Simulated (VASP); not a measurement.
# InGaP2 (P-4m2) in VASP: a series of runs

The runs below take InGaP2 through relaxation of cell and atoms, with PBEsol.

Program: VASP 6.6.1. These are calculated values, not measurements. Logs are shortened: lines on timing, memory, paths and dates and some standing lists are left out, and cuts for length are marked.

## (1) Starting point

Symmetry: P-4m2, No. 115, tetragonal system. Conventional cell: a = 3.999 Å, b = 3.999 Å, c = 5.656 Å, α = 90.00°, β = 90.00°, γ = 90.00°. In (site symmetry -4m2) is surrounded by 4 P at 2.45 Å. Ga (site symmetry -4m2) has 4 P at 2.45 Å as nearest neighbours. P (site symmetry 2mm) is surrounded by 2 In at 2.45 Å and 2 Ga at 2.45 Å.

The cell was built by a generator and needn't be a form met in nature.

## (2) Relaxation of cell and atoms, PBEsol

INCAR

```
PREC = Accurate ; ENCUT = 600
EDIFF = 1E-6 ; ISMEAR = 0
SIGMA = 0.03 ; LREAL = False
LASPH = True ; NELM = 80
ALGO = Normal ; ISIF = 3
LWAVE = False ; LCHARG = False
GGA = PS ; IBRION = 2
NSW = 90 ; EDIFFG = -0.01
KPAR = 4
```

KPOINTS

```
regular mesh
0
Gamma
  6 6 6
```

POSCAR

```
InGaP2
1.0
    5.6557500000      0.0000000000      0.0000000000
    0.0000000000     -5.6557500000      0.0000000000
    0.0000000000      0.0000000000     -5.6557500000
In Ga P
2 2 4
Direct
    0.0000000000      0.5000000000      0.5000000000
    0.5000000000      0.0000000000      0.5000000000
    0.5000000000      0.5000000000      0.0000000000
    0.0000000000      0.0000000000      0.0000000000
    0.2500000000      0.2500000000      0.2500000000
    0.7500000000      0.7500000000      0.2500000000
    0.7500000000      0.2500000000      0.7500000000
    0.2500000000      0.7500000000      0.7500000000
```

Potentials or basis: VASP PAW PBE potentials, release 64 (In_d, Ga_d, P).

Command:

```
$ cat potpaw_PBE.64/In_d/POTCAR potpaw_PBE.64/Ga_d/POTCAR potpaw_PBE.64/P/POTCAR > POTCAR
$ mpirun -np 4 vasp_std > vasp.out
```

OUTCAR:

```text
PREC = Accurate
   ENCUT = 600
   EDIFF = 1E-6
   ISMEAR = 0
   LREAL = False
   LASPH = True
   NELM = 80
   ISIF = 3
   GGA = PS
   IBRION = 2
   NSW = 90
   EDIFFG = -0.01

 ion  position               nearest neighbor table
   1  0.000  0.500  0.500-   5 2.45   6 2.45   7 2.45   8 2.45   2 4.00   2 4.00   2 4.00   2 4.00

   2  0.500  0.000  0.500-   5 2.45   6 2.45   7 2.45   8 2.45   1 4.00   1 4.00   1 4.00   1 4.00

   3  0.500  0.500  0.000-   5 2.45   6 2.45   7 2.45   8 2.45
   4  0.000  0.000  0.000-   5 2.45   6 2.45   7 2.45   8 2.45
   5  0.250  0.250  0.250-   1 2.45   2 2.45   3 2.45   4 2.45
   6  0.750  0.750  0.250-   1 2.45   2 2.45   3 2.45   4 2.45
   7  0.750  0.250  0.750-   1 2.45   2 2.45   3 2.45   4 2.45
   8  0.250  0.750  0.750-   1 2.45   2 2.45   3 2.45   4 2.45

  LATTYP: Found a simple cubic cell.
 ALAT       =     5.6557500000

  Lattice vectors:

 A1 = (   5.6557500000,   0.0000000000,   0.0000000000)
 A2 = (   0.0000000000,  -5.6557500000,   0.0000000000)
 A3 = (   0.0000000000,   0.0000000000,  -5.6557500000)

Analysis of symmetry for initial positions (statically):
=====================================================================
 Subroutine PRICEL returns following result:

  LATTYP: Found a simple tetragonal cell.
 ALAT       =     3.9992191777
 C/A-ratio  =     1.4142135624

  Lattice vectors:

 A1 = (   2.8278750000,   2.8278750000,   0.0000000000)
 A2 = (   2.8278750000,  -2.8278750000,   0.0000000000)
 A3 = (   0.0000000000,   0.0000000000,  -5.6557500000)

   2 primitive cells build up your supercell.

 Routine SETGRP: Setting up the symmetry group for a
 simple cubic supercell.

 Subroutine GETGRP returns: Found  8 space group operations
 (whereof  8 operations were pure point group operations)
 out of a pool of 48 trial point group operations.

The static configuration has the point symmetry D_2d.

Analysis of symmetry for dynamics (positions and initial velocities):
=====================================================================
 Subroutine PRICEL returns following result:

  LATTYP: Found a simple tetragonal cell.
 ALAT       =     3.9992191777
 C/A-ratio  =     1.4142135624

  Lattice vectors:

 A1 = (   2.8278750000,   2.8278750000,   0.0000000000)
 A2 = (   2.8278750000,  -2.8278750000,   0.0000000000)
[... 121 lines left out ...]
   ISIF   =      3    stress and relaxation
   ISYM   =      2    0-nonsym 1-usesym 2-fastsym
   POTIM  = 0.5000    time-step for ionic-motion
   TEBEG  =    0.0;   TEEND  =   0.0 temperature during run
   PSTRESS=    0.0 pullay stress
   NELECT =      72.0000    total number of electrons
   NUPDOWN=      -1.0000    fix difference up-down
   EMIN   =  10.00;   EMAX   =-10.00  energy-range for DOS
   EFERMI =   0.00;   METHOD = LEGACY
   ISMEAR =     0;   SIGMA  =   0.03  broadening in eV -4-tet -1-fermi 0-gaus
   EFERMI_NEDOS =   21; number of points for ismear=-14 and -15
   IALGO  =     38    algorithm
   IMIX   =      4    mixing-type and parameters
     AMIX     =   0.40;   BMIX     =  1.00
     AMIX_MAG =   1.60;   BMIX_MAG =  1.00
  volume/ion in A,a.u.               =      22.61       152.61
  Fermi-wavevector in a.u.,A,eV,Ry     =   1.204191  2.275591 19.729489  1.450077
  Thomas-Fermi vector in A             =   2.339923
   LORBIT       =      0    0 simple, 1 ext, 2 COOP (PROOUT), +10 PAW based schemes
   GGA     = PS    functional components
   LHFCALC =     F    Hartree Fock is set to
   AEXX    =    0.0000 exact exchange contribution
   IVDW    =     0    specifies the selected vdW correction
   LEPSILON=     F    determine dielectric tensor
   LRPA    =     F    only Hartree local field effects (RPA)
 conjugate gradient relaxation of ions
 non-spin polarized calculation
 Gauss-broadening in eV      SIGMA  =   0.03
  energy-cutoff  :      600.00
  volume of cell :      180.91
 maximum number of plane-waves:      6088
 NGX is ok and might be reduce to    48
   NGX = 23   NGY = 23   NGZ = 23

--------------------------------------- Ionic step        1  -------------------------------------------

 number of electron      71.9999999 magnetization

 Free energy of the ion-electron system (eV)
  ---------------------------------------------------
  ext. energy  EPLUGINS =         0.00000000
  ---------------------------------------------------
  free energy    TOTEN  =       -37.58972557 eV

  energy without entropy =      -37.58972557  energy(sigma->0) =      -37.58972557

------------------------ aborting loop because EDIFF is reached ----------------------------------------

  FORCE on cell =-STRESS in cart. coord.  units (eV):
  Direction    XX          YY          ZZ          XY          YZ          ZX
  --------------------------------------------------------------------------------------
  -------------------------------------------------------------------------------------
  Total        1.3488012      1.3488012      1.1927862      0.0000000      0.0000000      0.0000000
  in kB       11.9450485     11.9450485     10.5633724      0.0000000      0.0000000      0.0000000
  external PRESSURE =      11.4844898 kB  Pullay stress =       0.0000000 kB
[... 323 lines left out ...]
--------------------------------------- Ionic step        9  -------------------------------------------

 number of electron      71.9999999 magnetization

 Free energy of the ion-electron system (eV)
  ---------------------------------------------------
  ext. energy  EPLUGINS =         0.00000000
  ---------------------------------------------------
  free energy    TOTEN  =       -37.96694506 eV

  energy without entropy =      -37.96694506  energy(sigma->0) =      -37.96694506

 E-fermi :   5.1099     XC(G=0):  -9.7444

 val. band max:        4.9486249126   @ k =   0.0000   0.0000   0.0000
 cond. band min:       5.8518352959   @ k =   0.0000   0.0000   0.0000
 fundamental gap:      0.9032103833
 Fermi energy:         5.1099187767

 k-point     1 :       0.0000    0.0000    0.0000
  band No.  band energies     occupation
      1      -9.7566      2.00000
      2      -9.7445      2.00000
      3      -9.7445      2.00000
      4      -9.6734      2.00000
      5      -9.6734      2.00000
      6      -9.6397      2.00000
[... 1093 lines left out ...]
     42       8.8867      0.00000
     43       9.3517      0.00000

 [... further k-points ...]

------------------------ aborting loop because EDIFF is reached ----------------------------------------

  FORCE on cell =-STRESS in cart. coord.  units (eV):
  Direction    XX          YY          ZZ          XY          YZ          ZX
  --------------------------------------------------------------------------------------
  -------------------------------------------------------------------------------------
  Total       -0.0158282     -0.0158282     -0.0079015      0.0000000      0.0000000      0.0000000
  in kB       -0.1399970     -0.1399970     -0.0698870      0.0000000      0.0000000      0.0000000
  external PRESSURE =      -0.1166270 kB  Pullay stress =       0.0000000 kB
[... 23 lines left out ...]
  FREE ENERGIE OF THE ION-ELECTRON SYSTEM (eV)
  ---------------------------------------------------
  free  energy   TOTEN  =       -37.9669450570 eV

  energy  without entropy=      -37.9669450570  energy(sigma->0) =      -37.96694506

 reached required accuracy - stopping structural energy minimisation
```

CONTCAR:

```text
InGaP2
   1.00000000000000
     5.6410244767842741    0.0000000000000000   -0.0000000000000000
     0.0000000000000000   -5.6410244767842741    0.0000000000000000
     0.0000000000000000    0.0000000000000000   -5.6925417301973971
  In              Ga              P
     2     2     4
Direct
     1.0000000000000000    0.5000000000000000    0.5000000000000000
     0.5000000000000000    0.0000000000000000    0.5000000000000000
     0.5000000000000000    0.5000000000000000    0.0000000000000000
     1.0000000000000000    0.0000000000000000    0.0000000000000000
     0.2500000000000000    0.2500000000000000    0.2288828190225237
     0.7500000000000000    0.7500000000000000    0.2288828190225237
     0.7500000000000000    0.2500000000000000    0.7711171809774763
     0.2500000000000000    0.7500000000000000    0.7711171809774763

  0.00000000E+00  0.00000000E+00  0.00000000E+00
  0.00000000E+00  0.00000000E+00  0.00000000E+00
  0.00000000E+00  0.00000000E+00  0.00000000E+00
  0.00000000E+00  0.00000000E+00  0.00000000E+00
  0.00000000E+00  0.00000000E+00  0.00000000E+00
  0.00000000E+00  0.00000000E+00  0.00000000E+00
  0.00000000E+00  0.00000000E+00  0.00000000E+00
  0.00000000E+00  0.00000000E+00  0.00000000E+00
```

Run time: 8.3 min. Hardware: 4 MPI ranks of Intel Xeon Platinum 8488C (Sapphire Rapids), shared host; peak memory 0.57 GiB.

What came out:

```yaml
Free_energy: -37.9669 eV
Relaxed_volume: 22.64 Å³/atom
Relaxed_cell: a = 5.641 Å, b = 5.641 Å, c = 5.693 Å, α = 90.00°, β = 90.00°, γ = 90.00°
Space_group_after_relaxing_to_0.05_Å: P-4m2 (No. 115)
Energy_gained_by_relaxing: 47.2 meV/atom
Ionic_steps: 9
Pressure_after_relaxing: 0.0 GPa
Largest_force_after_relaxing: 0.004 eV/Å
Band_gap_on_the_k_mesh: 0.90 eV
```

Forces on the atoms (eV/Å):
```
In   0.000  0.000  0.000
In   0.000  0.000  0.000
Ga   0.000  0.000  0.000
Ga   0.000  0.000  0.000
P    0.000  0.000  0.004
P    0.000  0.000  0.004
P    0.000  0.000 -0.004
P    0.000  0.000 -0.004
```

Step by step:
| step | energy change (eV) | largest force (eV/Å) | pressure (GPa) | volume (Å³) |
| --- | --- | --- | --- | --- |
| 1 | 0.0000 | 1.5664 | 1.15 | 180.91 |
| 2 | -0.3096 | 0.5258 | -1.32 | 185.19 |
| 3 | -0.3311 | 0.1891 | -2.05 | 186.71 |
| 4 | -0.3697 | 0.1105 | 0.77 | 179.20 |
| 5 | -0.3759 | 0.0244 | -0.03 | 181.18 |
| 6 | -0.3767 | 0.0075 | -0.02 | 181.11 |
| 7 | -0.3771 | 0.0196 | 0.04 | 181.01 |
| 8 | -0.3772 | 0.0166 | 0.03 | 181.02 |
| 9 | -0.3772 | 0.0038 | -0.01 | 181.14 |

Final structure:
```xyz
8
Lattice="5.6410 0.0000 0.0000 0.0000 -5.6410 0.0000 0.0000 0.0000 -5.6925" Properties=species:S:1:pos:R:3 pbc="T T T"
In    5.6410   -2.8205   -2.8463
In    2.8205    0.0000   -2.8463
Ga    2.8205   -2.8205    0.0000
Ga    5.6410    0.0000    0.0000
P     1.4103   -1.4103   -1.3029
P     4.2308   -4.2308   -1.3029
P     4.2308   -1.4103   -4.3896
P     1.4103   -4.2308   -4.3896
```

Levels at points of the mesh, in eV from the valence-band top:
```csv
k point,band 33,band 34,band 35,band 36,band 37,band 38,band 39,band 40
"(0.00, 0.00, 0.00)",-2.39,-0.20,0.00,0.00,0.90,1.51,1.51,1.63
"(0.50, 0.00, 0.00)",-1.63,-1.63,-1.53,-1.53,2.17,2.17,3.18,3.18
"(0.00, 0.00, 0.50)",-1.97,-1.97,-1.24,-1.24,2.03,2.06,3.20,3.65
"(0.50, 0.50, 0.00)",-1.51,-1.51,-0.85,-0.85,2.40,2.40,3.55,3.55
"(0.00, 0.50, 0.50)",-1.35,-1.35,-0.99,-0.99,2.89,2.89,2.91,2.91
"(0.50, 0.50, 0.50)",-1.10,-1.10,-0.74,-0.74,1.12,1.12,1.63,1.63
```

Caveat: the PAW data sets were made with another functional, which shifts forces and pressure a little; spin-orbit coupling is left out, which moves the levels of the heavy elements. PBEsol gaps usually lie below the measured ones, often by a third to a half.

(Continued in part 2 of 2.)
